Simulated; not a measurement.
SnTe as a GeS-type puckered monolayer, relaxed with r2SCAN. In-plane lattice: a = 4.725 Å, b = 4.493 Å, γ = 90.0°; thickness between the outer nuclei 3.00 Å. Around Sn lie 5 Te at 2.90–3.50 Å; around Te lie 5 Sn at 2.90–3.50 Å.

```
Sn Te
1.0
     4.72502    0.00000    0.00000
     0.00000    4.49322    0.00000
     0.00000    0.00000   29.41682
Sn Te
2 2
Cartesian
  0.3951 0.0000 10.8881
  2.7576 2.2466 8.1119
  2.4399 2.2466 10.9980
  0.0774 0.0000 8.0020
```
Periodic in the plane only; c spans the vacuum.

4 runs of the program on this cell differ in the functional (and in the settings that go with it). Levels are in eV from each run's valence top; v1 is the last filled band, c1 the first empty one.

Run A, mean stress 0.0 N/m (compression positive):
```
point     v2     v1    c1    c2
    Γ  -1.90  -0.89  1.43  2.72
    X  -0.38  -0.38  1.43  1.43
    S  -1.92  -1.92  2.81  2.81
```

Run B, mean stress -0.3 N/m (compression positive):
```
point     v2     v1    c1    c2
    Γ  -2.15  -1.09  2.23  3.40
    X  -0.47  -0.47  2.07  2.07
    S  -2.20  -2.20  3.68  3.68
```

Run C, mean stress -0.2 N/m (compression positive):
```
point     v2     v1    c1    c2
    Γ  -2.05  -1.00  1.78  3.06
    X  -0.41  -0.41  1.73  1.73
    S  -2.08  -2.08  3.21  3.21
```

Run D, mean stress -1.8 N/m (compression positive):
```
point     v2     v1    c1    c2
    Γ  -1.64  -0.71  1.28  2.52
    X  -0.40  -0.40  1.24  1.24
    S  -1.69  -1.69  2.62  2.62
```

Question: Match the runs to LDA, r2SCAN, r2SCANh, PBE0.

Answer: A is r2SCAN, B is PBE0, C is r2SCANh, D is LDA. In order of the gap: LDA 0.83, r2SCAN 1.04, r2SCANh 1.33, PBE0 1.63 eV.

Values at 0 K without nuclear motion; spin polarisation is off, and the phase may be a hypothetical one.

No spin-orbit coupling is included; it can move band edges with weight on the heavy atoms by tenths of an eV.

The stress of a hybrid is loosely converged in these runs.

The meshes of the hybrids are coarse, so their gaps aren't converged to the digits shown.

Wall time of the runs with 4 atoms in the input: LDA single point, 14 s on 2 threads; PBE band structure, 25 s on 2 threads; PBE relaxation, 37 s on one NVIDIA H100 GPU, with 2 threads; r2SCAN single point, 37 s on 2 threads; PBE0 single point, 52 s on one NVIDIA H100 GPU, with 2 threads; r2SCAN relaxation, 54 s on one NVIDIA H100 GPU, with 2 threads; r2SCANh single point, 59 s on one NVIDIA H100 GPU, with 2 threads. They ran on 2 threads of AMD EPYC 7R13 (Zen 3), plus one NVIDIA H100 GPU for 4 of the runs. Each time covers all that its run computed. The hosts were shared, and the program was a development build.
